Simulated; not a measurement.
Computed with an electronic-structure code, DFT PBE, scalar-relativistic, plane waves, PAW. All cells share a 420 eV cutoff and Γ-centred k meshes spaced about 0.3 Å⁻¹ or finer (0.25 for metals, 2π included). No spin polarisation in the final relaxations.

All energies are static (0 K, no zero-point motion). All come from trial cells, and lower structures may exist.

**Question.** Order these relaxed structures of Hf3Ge by energy, lowest first, with the energy over the lowest of them.
A. Space group Cmcm (No. 63), orthorhombic, a = 3.596 Å, b = 10.717 Å, c = 8.563 Å. Hf on a site of symmetry m2m has 2 Ge at 2.84 Å, 1 Ge at 3.16 Å, 8 Hf at 3.17–3.30 Å and 4 Hf at 3.60–3.71 Å; Hf on a site of symmetry m has 3 Ge at 2.75–2.85 Å, 7 Hf at 2.99–3.30 Å and 4 Hf at 3.59–3.71 Å; Ge has 8 Hf at 2.75–2.85 Å, 1 Hf at 3.16 Å and 2 Ge at 3.60 Å.
B. Space group Pm-3m (No. 221), cubic, a = 4.312 Å. Hf has 4 Ge at 3.05 Å and 8 Hf at 3.05 Å; Ge is surrounded by 12 Hf at 3.05 Å.
C. Space group P4/mmm (No. 123), tetragonal, a = 3.550 Å, c = 6.426 Å. Hf on a site of symmetry 4mm has 4 Ge at 2.90 Å, 5 Hf at 2.91–3.06 Å and 5 Hf at 3.51–3.55 Å; Hf on a site of symmetry 4/mmm has 8 Hf at 3.06 Å, 2 Ge at 3.21 Å and 4 Hf at 3.55 Å; around Ge lie 8 Hf at 2.90 Å, 2 Hf at 3.21 Å and 4 Ge at 3.55 Å.

**Answer.** A (0 meV/atom), C (153 meV/atom), B (174 meV/atom). Forms: A Cmcm; C P4/mmm; B Cu3Au (L1_2) type, Pm-3m. Counting Hf atoms around Ge (those within 1.25 times the shortest such distance or 1.15 times the sum of covalent radii; a plus sign parts nearer from farther groups): A has Ge 8+1; C has Ge 8+2; B has Ge 12.

These runs have no spin–orbit coupling, which can matter for Hf. With atoms moved at random, Cmcm came back. Without a clear test, and held by symmetry: P4/mmm and Pm-3m. Some structure types and database cells were kept out of the candidates from the start, so a known form may be missing.

Cost: 6 of the runs behind this (PBE cell relaxation; inputs of 4 to 8 atoms) took 12 s to 4.3 min of wall time each (median 42 s), on one thread of Intel Xeon 6975P-C (Granite Rapids). Launch command: `dft run input.yaml --threads 1 --pin off --max-ram 2560MiB --backend cpu --events-out ev --progress --plain --runs-dir out`. The hosts were shared, and the program was a development build.
